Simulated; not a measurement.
# IrS (P1): convergence with xc grid

Aim: find how far xc grid must go before the results for IrS settle, at PBE. This setting moves, with any that are tied to it; all else stays.

Program: an electronic-structure code. These are calculated values, not measurements. Logs are shortened: lines on timing, memory, paths and dates and some standing lists are left out, and cuts for length are marked.

## 1. The cell of the first run

The typed cell holds 2 atoms: a = 3.423 Å, b = 3.423 Å, c = 3.423 Å, α = 80.78°, β = 80.78°, γ = 80.78°.

The cell was built by a generator and needn't be a form met in nature.

The cell isn't the ideal one: atoms moved at random, drawn with an rms of 0.05 Å.

## 2. With xc grid 1

input.yaml

```yaml
crystal:
  lattice:
    - [2.21795149, 1.28053489, 2.2709835]
    - [-2.21795149, 1.28053489, 2.2709835]
    - [0.0, -2.56106978, 2.2709835]
  atoms:
    - { symbol: Ir, position: [0.494215, 0.494126, 0.506456] }
    - { symbol: S, position: [0.0103, 0.002157, -0.00713] }
hamiltonian:
  xc: pbe
  pseudopotentials: { kind: nc, accuracy: standard }
kpoints:
  mp_grid: { grid: [6, 6, 6] }
scf:
  occupations: { method: gaussian, width: 0.05 }
output:
  forces: true
  stress: true
  eigenvalues: true
basis:
  xc_grid: 1
```

Potentials or basis: PseudoDojo standard (PBE files).

Started as:

```bash
$ dft run input.yaml --threads 2 --pin off --max-ram 5632MiB --backend cpu --events-out ev --progress --plain --runs-dir out
```

Wall time 10 s (2 threads of Arm Neoverse V2, shared host); peak memory 0.42 GiB.

Results:

```
Free energy            : -3430.7072 eV
Pressure               : -26.9 GPa
Largest force          : 0.308 eV/Å
Band gap on the k mesh : none (metal or under the smearing width)
```

## 3. With xc grid 2

input.yaml: that of step 2 with these lines changed.

```diff
@@ -20,2 +20,2 @@
 basis:
-  xc_grid: 1
+  xc_grid: 2
```

Potentials or basis: PseudoDojo standard (PBE files).

Started as:

```bash
$ dft run input.yaml --threads 2 --pin off --max-ram 5632MiB --backend cpu --events-out ev --progress --plain --runs-dir out
```

Wall time 10 s (2 threads of Arm Neoverse V2, shared host); peak memory 0.42 GiB.

What came out:

```
Free energy            : -3430.7072 eV
Pressure               : -26.9 GPa
Largest force          : 0.308 eV/Å
Band gap on the k mesh : none (metal or under the smearing width)
```

## 4. With xc grid 3

input.yaml: that of step 3 with these lines changed.

```diff
@@ -20,2 +20,2 @@
 basis:
-  xc_grid: 2
+  xc_grid: 3
```

Started as:

```bash
$ dft run input.yaml --threads 2 --pin off --max-ram 5632MiB --backend cpu --events-out ev --progress --plain --runs-dir out
```

Wall time 10 s (2 threads of Arm Neoverse V2, shared host); peak memory 0.46 GiB.

It converged, with:

```
Free energy            : -3430.7072 eV
Pressure               : -26.9 GPa
Largest force          : 0.308 eV/Å
Band gap on the k mesh : none (metal or under the smearing width)
```

## 5. With xc grid 4

input.yaml: that of step 4 with these lines changed.

```diff
@@ -20,2 +20,2 @@
 basis:
-  xc_grid: 3
+  xc_grid: 4
```

Started as:

```bash
$ dft run input.yaml --threads 2 --pin off --max-ram 5632MiB --backend cpu --events-out ev --progress --plain --runs-dir out
```

It took 11 s on 2 threads of Arm Neoverse V2, shared host; peak memory 0.52 GiB.

It converged, with:

```
Free energy            : -3430.7072 eV
Pressure               : -26.9 GPa
Largest force          : 0.308 eV/Å
Band gap on the k mesh : none (metal or under the smearing width)
```

## 6. With xc grid 5

input.yaml: that of step 5 with these lines changed.

```diff
@@ -20,2 +20,2 @@
 basis:
-  xc_grid: 4
+  xc_grid: 5
```

Potentials or basis: PseudoDojo standard (PBE files).

Started as:

```bash
$ dft run input.yaml --threads 2 --pin off --max-ram 5632MiB --backend cpu --events-out ev --progress --plain --runs-dir out
```

What it wrote:

```text
Warning: RAYON_NUM_THREADS=2 ignored (pool sized by the plan → 2); use --threads N
Engine: dft, aarch64-unknown-linux-gnu
Pseudopotentials: kind: nc
Pseudopotential: Ir, nc, valence charge 17, recommended cutoff 925.187132 eV (normal), Ir.nc.paw (PseudoDojo's, or run here from an input of PseudoDojo's; its table is named by hamiltonian.pseudopotentials.accuracy)
Pseudopotential: S, nc, valence charge 6, recommended cutoff 770 eV (normal), S.nc.paw (PseudoDojo's, or run here from an input of PseudoDojo's; its table is named by hamiltonian.pseudopotentials.accuracy)
Functional definition: PBE
  parameter kappa = 0.804
  parameter beta = 0.06672455060314922
  exchange = pbe_x(kappa = kappa, mu = beta*pi^2/3)
  correlation = pbe_c(beta = beta)
Crystal: 2 atoms, lattice volume = 38.700 Å³
Basis set: ecut = 925.187132 eV, 2459 PW (Γ), exchange–correlation on 180×180×180 points (125 copies of the dense FFT grid, shifted against one another)
Bands: 16, of which v1, the nominal top of the filled ones, is band 12 counted from 1 (11 counted from 0)
Symmetry: 1 space group operations
Space group: P1 (ITA 1), of the structure as read, at distance tolerance 3.4e-5 Å
k-points: 112 of 216 (time reversal used)
Non-local potential: Ir, projectors of the file, l = 0: 2, l = 1: 2, l = 2: 2, l = 3: 2
Non-local potential: S, projectors of the file, l = 0: 2, l = 1: 2, l = 2: 2
Initial density: superposition of atomic densities (chi_scale 0.1, normalization cell, long waves kept (reshape's long-wave potential 0.00 eV rms))
Initial wavefunctions: pseudopotential atomic-orbital guess
Functional: x = pbe(κ = 0.804, μ = 0.2195149727645171), c = pbe(β = 0.06672455060314922)
SCF iter   1: F=—  HF=-3431.365688 eV  |F-HF|=—  |Δ(HF+E_count)|=         —  Δρ=8.85e-2  dr2=5.12e0  ethr=3.10e-3  ⟨swp⟩=6.4  Hψ=10594  notcnv=0
preconditioner: auto → Kerker (q_TF=auto, 2.502 Å⁻¹)  [metal: Δε(μ)=0.006 eV  Ē_g=8.281 eV  σ=0.050 eV  W_gap=0.07  n_scr=12 (ndim 8)  ℏωp=23.1 eV  f_vac=0.000  D(μ)=2.91/eV (n_scr^D=26)]
SCF iter   2: F=—  HF=-3430.806330 eV  |F-HF|=—  |Δ(HF+E_count)|=   5.59e-1  Δρ=3.45e-2  dr2=6.74e-1  ethr=3.10e-3  ⟨swp⟩=3.3  Hψ=4192  notcnv=0  defer=40
SCF iter   3: F=—  HF=-3430.708917 eV  |F-HF|=—  |Δ(HF+E_count)|=   9.74e-2  Δρ=9.87e-3  dr2=1.69e-2  ethr=2.93e-3  ⟨swp⟩=1.9  Hψ=2841  notcnv=0  defer=21
SCF iter   4: F=—  HF=-3430.707790 eV  |F-HF|=—  |Δ(HF+E_count)|=   1.13e-3  Δρ=3.81e-3  dr2=4.04e-3  ethr=7.33e-5  ⟨swp⟩=2.2  Hψ=3432  notcnv=0  defer=24
SCF iter   5: F=—  HF=-3430.707253 eV  |F-HF|=—  |Δ(HF+E_count)|=   5.37e-4  Δρ=1.58e-3  dr2=4.75e-4  ethr=1.76e-5  ⟨swp⟩=1.0  Hψ=1769  notcnv=0  defer=24
SCF iter   6: F=—  HF=-3430.707233 eV  |F-HF|=—  |Δ(HF+E_count)|=   1.95e-5  Δρ=2.07e-4  dr2=8.92e-6  ethr=2.06e-6  ⟨swp⟩=1.9  Hψ=2503  notcnv=0  defer=24
SCF iter   7: F=—  HF=-3430.707236 eV  |F-HF|=—  |Δ(HF+E_count)|=   3.17e-6  Δρ=7.59e-5  dr2=1.05e-6  ethr=3.88e-8  ⟨swp⟩=2.3  Hψ=2978  notcnv=0  defer=24
SCF iter   8: F=—  HF=-3430.707236 eV  |F-HF|=—  |Δ(HF+E_count)|=   6.16e-8  Δρ=2.81e-5  dr2=1.05e-7  ethr=4.58e-9  ⟨swp⟩=2.2  Hψ=3021  notcnv=0  defer=24
SCF iter   9: F=-3430.707236 eV  HF=-3430.707236 eV  |F-HF|=4.17e-9  |Δ(HF+E_count)|=   2.38e-8  Δρ=6.34e-6  dr2=8.52e-9  ethr=4.35e-10  ⟨swp⟩=5.9  Hψ=7434  notcnv=0
SCF 1 converged in 9 iterations: F = -3430.707236 eV  dr2 = 8.52e-9
SCF converged after 9 iterations
Free energy (F): -3430.707236 eV
Harris-Foulkes:  -3430.707236 eV  (|F-HF|=4.17e-9)
Internal energy: -3430.702565 eV  (E = F + TS)
E sigma→0 (E₀):  -3430.704901 eV
Entropy (-TS):   -0.004671 eV (-2.335 meV/atom)
Fermi energy:    11.854388 eV
--- Per-component energies (eV) ---
  E_band       = -259.747895
  E_kinetic    = 974.596677
  E_local      = -2313.865071  (includes V_loc(G=0)·N_el)
  E_nonlocal   = 198.192066
  E_hartree    = 690.481019
  E_xc         = -674.922693
  E_vxc        = -499.636465  (∫ρ·V_xc dr)
  E_ewald      = -2305.184563
  E_smearing   = -0.004671  (= −TS)
  E_closure    = 0.000000  (closes the sum)
  Σ components = -3430.707236   (vs F -3430.707236, Δ=0.00e0)
--- Forces (eV/Å), atoms counted from 1 ---
  atom   1  Ir    -0.08076820    -0.29698489     0.00349722
  atom   2  S      0.08076816     0.29698511    -0.00349865
  max |Σ_I F_I| component: 1.43e-6 eV/Å
--- Stress (GPa, compression-positive) ---
      -31.411456       0.000882       0.004629
        0.000882     -31.359264       0.019746
        0.004629       0.019746     -17.967593
  P = ⅓ Tr σ = -26.9128 GPa (-269.128 kbar)
--- Band table (eV; the first three rows and the last of 112) ---
  k-point 0: bands = ["-79.8112", "-36.6270", "-36.6233", "-36.4419", "-2.1769", "9.0775", "9.1061", "9.8838", "9.9700", "10.5920", "10.6923", "10.8241", "11.0133", "12.2987", "20.9282", "20.9588"]
  k-point 1: bands = ["-79.8111", "-36.6309", "-36.6228", "-36.4447", "-1.9555", "7.8179", "8.7868", "9.4940", "9.7312", "10.1222", "11.0313", "11.8287", "11.8532", "13.6155", "20.3045", "20.5965"]
  k-point 2: bands = ["-79.8108", "-36.6391", "-36.6218", "-36.4498", "-1.4335", "5.9018", "8.1121", "9.2859", "9.6499", "10.8336", "11.2331", "12.7160", "13.3549", "15.2810", "18.7157", "19.0426"]
  k-point 111: bands = ["-79.8095", "-36.6450", "-36.6413", "-36.4749", "-0.0641", "6.3348", "6.4833", "6.4870", "11.8021", "11.8041", "12.4867", "13.9966", "14.1698", "14.3586", "15.7753", "15.8055"]
```

It took 12 s on 2 threads of Arm Neoverse V2, shared host; peak memory 0.63 GiB.

Results:

| Quantity | Value |
| --- | --- |
| Free energy | -3430.7072 eV |
| Pressure | -26.9 GPa |
| Largest force | 0.308 eV/Å |
| Band gap on the k mesh | none (metal or under the smearing width) |

## 7. Summary

```csv
xc grid,"energy less the tightest run, at zero smearing (meV/atom)",SCF cycles,CPU time (s),peak memory (GiB)
1,0.00,9,20,0.42
2,0.00,9,20,0.42
3,0.00,9,21,0.46
4,0.00,9,22,0.52
5,0.00,9,23,0.63
```

Against the tightest run, the energy stays within 1 meV/atom from 1 on. The tightest run that finished is the yardstick and may itself not be fully converged.
